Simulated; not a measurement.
The calculation used an electronic-structure code, DFT PBE, scalar-relativistic, plane waves, PAW. All cells share a 420 eV cutoff and Γ-centred k meshes spaced at most about 0.3 Å⁻¹ (about 0.25 or finer for metals, 2π included). No spin polarisation.

Each guess is relaxed in cell and atoms at zero pressure, on a coarse mesh first where it starts far from rest and then on a converged one. The steps can't lower the symmetry of the start, but it can rise. Energies are static (0 K, no zero-point motion).

Two unrelaxed guesses for AsSe4:

A.

Space group Cmmm (No. 65). a = 8.071 Å, b = 8.475 Å, c = 3.624 Å, α = 90.00°, β = 90.00°, γ = 90.00°
```tsv
atom	site	symmetry	x	y	z
As	2a	mmm	0.0000	0.0000	0.0000
Se	4j	m2m	0.5000	0.6894	0.5000
Se	4g	2mm	0.2852	0.0000	0.0000
```

B.

Space group Im-3m (No. 229). a = 6.404 Å, b = 6.404 Å, c = 6.404 Å, α = 90.00°, β = 90.00°, γ = 90.00°
```csv
atom,site,symmetry,x,y,z
As,2a,m-3m,0.0000,0.0000,0.0000
Se,8c,.-3m,0.2500,0.2500,0.2500
```

Question: Where do they end, and which end is lower?

Answer: A ends lower, by 110 meV/atom. A: Cmmm at 24.8 Å³/atom → Cmmm at 22.8 Å³/atom; B: Im-3m at 26.3 Å³/atom → Im-3m at 24.6 Å³/atom. Counting Se atoms around As (those within 1.25 times the shortest such distance or 1.15 times the sum of covalent radii, 1.27 where that leaves under three), the end of A has As 6 and the end of B has As 8. End of A. Conventional cell: a = 7.199 Å, b = 8.146 Å, c = 3.890 Å. As is surrounded by 6 Se at 2.66–2.68 Å; around Se on a site of symmetry 2mm lie 2 As at 2.68 Å and 4 Se at 2.98 Å; around Se on a site of symmetry m2m lie 1 As at 2.66 Å and 5 Se at 2.83–2.98 Å. End of B. Conventional cell: a = 6.268 Å. As has 8 Se at 2.71 Å; Se has 2 As at 2.71 Å and 6 Se at 3.13 Å.

Ends held by symmetry can be saddle points. Neither end is the lowest form computed: that has space group I4/m (No. 87) and lies 90 meV/atom below the better end. Even the lowest of the cells shown lies +0.37 eV/atom against the elements. In Cmmm, Im-3m an odd number of electrons in the primitive cell allows no gap without spin; a larger cell or a magnetic state could open one. Some candidate types were left out of the draw beforehand, so a known form may be missing.
